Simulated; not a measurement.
Method: DFT PBE, scalar-relativistic, plane waves, PAW. All cells share a 420 eV cutoff and Γ-centred k meshes spaced at most about 0.3 Å⁻¹ (about 0.25 or finer for metals, 2π included). No spin polarisation.

These are static total energies at zero pressure.

Problem. Order these relaxed structures of TaGe3W4 by energy, lowest first, with the energy over the lowest of them.
A.

```
CELL_PARAMETERS angstrom
-3.34083 3.34083 5.67921
3.34083 -3.34083 5.67921
3.34083 3.34083 -5.67921
ATOMIC_POSITIONS crystal
Ta 0.00000 0.00000 0.00000
Ta 0.50000 0.50000 0.00000
Ge 0.35710 0.14290 0.50000
Ge 0.64290 0.85710 0.50000
Ge 0.85710 0.35710 0.21421
Ge 0.14290 0.64290 0.78579
Ge 0.75000 0.75000 0.00000
Ge 0.25000 0.25000 0.00000
W 0.50463 0.00463 0.20162
W 0.49537 0.99537 0.79838
W 0.19699 0.69699 0.20162
W 0.80301 0.30301 0.79838
W 0.99537 0.19699 0.50000
W 0.30301 0.50463 0.50000
W 0.69699 0.49537 0.50000
W 0.00463 0.80301 0.50000
```

B.

```
CELL_PARAMETERS angstrom
7.47973 0.00000 0.00000
-3.73987 6.47764 0.00000
0.00000 0.00000 5.22572
ATOMIC_POSITIONS crystal
Ta 0.00000 0.00000 0.00000
Ta 0.00000 0.00000 0.50000
Ge 0.66273 0.93465 0.25000
Ge 0.27192 0.33727 0.25000
Ge 0.06535 0.72808 0.25000
Ge 0.66273 0.72808 0.75000
Ge 0.06535 0.33727 0.75000
Ge 0.27192 0.93465 0.75000
W 0.88893 0.32966 0.25000
W 0.44073 0.11107 0.25000
W 0.67034 0.55927 0.25000
W 0.33333 0.66667 0.00000
W 0.33333 0.66667 0.50000
W 0.88893 0.55927 0.75000
W 0.67034 0.11107 0.75000
W 0.44073 0.32966 0.75000
```

Solution. B (0 meV/atom), A (34 meV/atom). Forms: B P-6c2; A I4/mcm. Counting Ge atoms around Ta and W (those within 1.25 times the shortest such distance or 1.15 times the sum of covalent radii, 1.27 where that leaves under three; a plus sign parts nearer from farther groups; a slash parts the counts of unlike sites): B has Ta 6, W 2+3/6; A has Ta 4+2, W 5. Both come from invented guesses. The lowest form computed isn't among them: it has space group I4/mcm (No. 140), 15.7 Å³/atom and lies 101 meV/atom below the best shown. Even the lowest of the cells shown lies +0.21 eV/atom against the elements.

These runs have no spin–orbit coupling, which can matter for Ta and W. Cells relaxed within their symmetry can be saddle points. Some structure types and database cells were kept out of the candidates from the start, so a known form may be missing.
